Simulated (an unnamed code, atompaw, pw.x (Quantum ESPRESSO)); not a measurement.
## Equation-of-state test of one PAW (atompaw) potential (potassium (K))

K (Z = 19), PAW, made with atompaw 4.2.0.5 (PBE, scalar-relativistic). Core [Ne], reference 3s2 3p6 4s0.75 4p0.25. Waves: 3s (bound): rc 1.50 bohr; 4s (bound): rc 3.00 bohr; 3p (bound): rc 2.40 bohr; 4p (bound): rc 3.00 bohr; 3d channel at 0.05 Ry: rc 3.00 bohr. Local part: bessel scheme, radius 2.65 bohr. Core correction: smooth core density matched at 2.60 bohr. Augmentation charge: sinc compensation charge, radius 1.46 bohr; PAW radius 3.00 bohr; waves and projectors: custom rrkj gramschmidtortho.

Crystal test: bcc K in pw.x 7.5, no spin, 9³ k-points, Fermi–Dirac smearing 0.01 Ry, cutoffs 40/400 Ry. The reference is all-electron LAPW (unnamed code) with the same functional, mesh and smearing; V0 and B0 come from Birch–Murnaghan fits to the pressures at five volumes. Errors are pseudo minus all-electron; Δ is the rms difference of the E(V) curves that follow from these fits, minima aligned, over ±6 % about the mean V0. Mesh and smearing are coarse, so the numbers serve the comparison and aren't converged zero-temperature values; the lattice is a test structure that the element need not adopt.

```json
{"V (Å³/atom)": "70.599", "P all-electron (GPa)": "0.19", "P pseudo (GPa)": "0.19"}
{"V (Å³/atom)": "72.457", "P all-electron (GPa)": "0.08", "P pseudo (GPa)": "0.09"}
{"V (Å³/atom)": "74.315", "P all-electron (GPa)": "-0.01", "P pseudo (GPa)": "-0.00"}
{"V (Å³/atom)": "76.173", "P all-electron (GPa)": "-0.09", "P pseudo (GPa)": "-0.09"}
{"V (Å³/atom)": "78.031", "P all-electron (GPa)": "-0.16", "P pseudo (GPa)": "-0.16"}
```

All-electron: a0 = 5.292 Å (V0 = 74.09 Å³/atom), B0 = 3.5 GPa.

Pseudopotential: mean pressure error (GPa): +0.01; a0 (Å): 5.295; a0 error (%): +0.06; B0 error (%): -0.2; Δ (meV/atom): 0.1.

Question: At the middle volume, how do free energy and pressure move when the wave cutoff is lowered (ecutrho held at 400 Ry)?

Answer:

```
cutoff (Ry)  shift of F (meV/atom)  shift of P (GPa)
         18                  +85.7             -0.60
         24                  +11.7             -0.13
         32                   +2.0             -0.01
```

Input at the middle volume:

```
&control
  calculation='scf', prefix='x', pseudo_dir='./', outdir='./tmp', tstress=.true., disk_io='none'
/
&system
  ibrav=0, nat=1, ntyp=1, ecutwfc=40, ecutrho=400, nbnd=12,
  occupations='smearing', smearing='fd', degauss=0.01
/
&electrons
  conv_thr=1e-09, mixing_beta=0.4, electron_maxstep=70
/
ATOMIC_SPECIES
K 1.0 K.UPF
CELL_PARAMETERS angstrom
  -2.64853366 2.64853366 2.64853366
  2.64853366 -2.64853366 2.64853366
  2.64853366 2.64853366 -2.64853366
ATOMIC_POSITIONS crystal
K 0.0000 0.0000 0.0000
K_POINTS automatic
9 9 9 0 0 0
```

```bash
pw.x < K.scf.in > K.scf.out
```

Lines of the output:

```
Message from routine setup:
     using ibrav=0 with symmetry is DISCOURAGED, use correct ibrav instead
     lattice parameter (alat)  =       8.6689  a.u.
     unit-cell volume          =     501.5025 (a.u.)^3
     number of electrons       =         9.00
     number of Kohn-Sham states=           12
     kinetic-energy cutoff     =      40.0000  Ry
     charge density cutoff     =     400.0000  Ry
     scf convergence threshold =      1.0E-09
     Exchange-correlation= SLA PW PBX PBC
     number of k points=    35  Fermi-Dirac smearing, width (Ry)=  0.0100
     iteration #  1     ecut=    40.00 Ry     beta= 0.40
     total energy              =    -113.00518641 Ry
     estimated scf accuracy    <       0.09130935 Ry
     iteration #  2     ecut=    40.00 Ry     beta= 0.40
     total energy              =    -112.99504595 Ry
     estimated scf accuracy    <       0.02339425 Ry
     iteration #  3     ecut=    40.00 Ry     beta= 0.40
     total energy              =    -113.00738504 Ry
     estimated scf accuracy    <       0.04983374 Ry
     iteration #  4     ecut=    40.00 Ry     beta= 0.40
     total energy              =    -113.00945383 Ry
     estimated scf accuracy    <       0.03608307 Ry
     iteration #  5     ecut=    40.00 Ry     beta= 0.40
     total energy              =    -113.00925221 Ry
     estimated scf accuracy    <       0.02110764 Ry
     iteration #  6     ecut=    40.00 Ry     beta= 0.40
     total energy              =    -113.01275309 Ry
     estimated scf accuracy    <       0.02300093 Ry
     iteration #  7     ecut=    40.00 Ry     beta= 0.40
     total energy              =    -113.01312599 Ry
     estimated scf accuracy    <       0.01056976 Ry
     iteration #  8     ecut=    40.00 Ry     beta= 0.40
     total energy              =    -113.01332411 Ry
     estimated scf accuracy    <       0.00173473 Ry
     [... 2 iterations left out ...]
     iteration # 11     ecut=    40.00 Ry     beta= 0.40
     total energy              =    -113.01333672 Ry
     estimated scf accuracy    <       0.00004082 Ry
     iteration # 12     ecut=    40.00 Ry     beta= 0.40
     total energy              =    -113.01333643 Ry
     estimated scf accuracy    <       0.00000818 Ry
     iteration # 13     ecut=    40.00 Ry     beta= 0.40
     total energy              =    -113.01333695 Ry
     estimated scf accuracy    <       0.00000181 Ry
     iteration # 14     ecut=    40.00 Ry     beta= 0.40
     total energy              =    -113.01333717 Ry
     estimated scf accuracy    <       0.00000028 Ry
     iteration # 15     ecut=    40.00 Ry     beta= 0.40
     total energy              =    -113.01333718 Ry
     estimated scf accuracy    <       0.00000009 Ry
     iteration # 16     ecut=    40.00 Ry     beta= 0.40
     total energy              =    -113.01333723 Ry
     estimated scf accuracy    <          4.6E-09 Ry
     iteration # 17     ecut=    40.00 Ry     beta= 0.40
     total energy              =    -113.01333723 Ry
     estimated scf accuracy    <       0.00000004 Ry
     iteration # 18     ecut=    40.00 Ry     beta= 0.40
     the Fermi energy is     1.6375 ev
!    total energy              =    -113.01333723 Ry
     estimated scf accuracy    <          3.9E-10 Ry
     smearing contrib. (-TS)   =      -0.00334620 Ry
     convergence has been achieved in  18 iterations
          total   stress  (Ry/bohr**3)                   (kbar)     P=       -0.03
     Message from routine punch:
     Nothing written, as per user request (disk_io='none')
```

The 8 pw.x runs together took about 4.9 min on one core of a shared server CPU.
